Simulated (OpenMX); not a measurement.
Runs of OpenMX 3.8.5 on CuO. The structure is cubic, space group F-43m (No. 216). Conventional cell: a = 4.527 Å, b = 4.527 Å, c = 4.527 Å, α = 90.00°, β = 90.00°, γ = 90.00°. Cu (site symmetry -43m) has 4 O at 1.96 Å as nearest neighbours. O (site symmetry -43m) has 4 Cu at 1.96 Å as nearest neighbours. Measurements of this composition are mostly on another form, of space group No. 15.

```tsv
cell	gap on the mesh (eV)	pressure (GPa)
F-43m, 11.6 Å³/atom	none	(a)
F-43m, 13.11 Å³/atom	none	-10.5
F-43m, 12.6 Å³/atom	none	-7.1
F-43m, 13.61 Å³/atom	none	-12.7
F-43m, 12.1 Å³/atom	none	(b)
```

Alike in all rows: task single point; level PBE; potentials or basis OpenMX 2013 PBE set, Cu6.0H-s3p2d2, O6.0-s2p2d1, grid cutoff 500 Ry; no spin polarisation; k mesh 7 × 7 × 7; smearing fermi-dirac 0.05 eV.

Task: Estimate the missing entries.

Result: (a) 2.9; (b) -2.7.

Caveats: the basis of atomic orbitals isn't converged, which shifts pressures, moduli and gaps; an odd number of electrons without spin polarisation forces a metal; a magnetic or distorted state may lie lower; the run has no spin polarisation; semilocal functionals often make such compounds metallic where correlation or magnetic order opens a gap, which also shifts bond lengths.

A gap of «none» marks a metal or a gap under the smearing width.

Cost: 5 timed runs behind this (PBE single point; inputs of 2 atoms) took 46 to 54 s of wall time each (median 50 s), on one thread of Arm Neoverse V2. Launch command: `openmx CuO.dat -nt 1 > CuO.std`. The hosts were shared, so the times are rough.
